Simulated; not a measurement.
Method: DFT PBE, scalar-relativistic, plane waves, PAW. Settings: cutoff 420 eV, Γ-centred meshes spaced at most about 0.3 Å⁻¹, and about 0.25 Å⁻¹ or finer for metals (2π included), Gaussian smearing. No spin polarisation.

Energies over the elements count from the elements' standard structures at the same level, with no fitted energy shifts.

These are static total energies at zero pressure. Larger cells and other orderings weren't all tried, so the list isn't exhaustive. Spin–orbit coupling, which can matter for Ta and W, is left out.

A search for Ta2W gave 4 distinct relaxed structures. Coordination counts all near atoms (those within 1.25 times the shortest distance at each site; a plus sign parts nearer from farther groups). Cells relaxed within their symmetry can be saddle points.

Question: What is the best candidate for Ta2W?

Answer: The one with the MoSi2 (C11b) type, space group I4/mmm (No. 139), reached from: Ta/W ordered on a cell of Ta. It has a = 3.259 Å, c = 9.867 Å, 17.5 Å³/atom, no gap on the mesh. Around Ta lie 4 W at 2.80 Å, 4 Ta at 2.90 Å, 5 Ta at 3.18–3.26 Å and 1 W at 3.35 Å; around W lie 8 Ta at 2.80 Å, 4 W at 3.26 Å and 2 Ta at 3.35 Å. Its energy over the elements is −0.07 eV/atom. A negative formation energy is needed for stability but isn't enough: competing phases decide. An observed structure of this formula, if there is one, may be missing.

```
Ta W
1.0
    -1.62928    1.62928    4.93366
     1.62928   -1.62928    4.93366
     1.62928    1.62928   -4.93366
Ta W
2 1
Direct
  0.66089 0.66089 0.00000
  0.33911 0.33911 0.00000
  0.00000 0.00000 0.00000
```

Question: How much higher is the Fmmm structure with 17.4 Å³/atom and coordination Ta 8+6, W 8+6 (reached from: a relaxed cell, shaken at random and relaxed again)?

Answer: 38 meV/atom. It has no gap on its mesh.

Question: How much higher is the P6/mmm structure with 17.8 Å³/atom and coordination Ta 5+6, W 2+12 (reached from: ThCu2 type (P6/mmm))?

Answer: 0.39 eV/atom. It has no gap on its mesh.
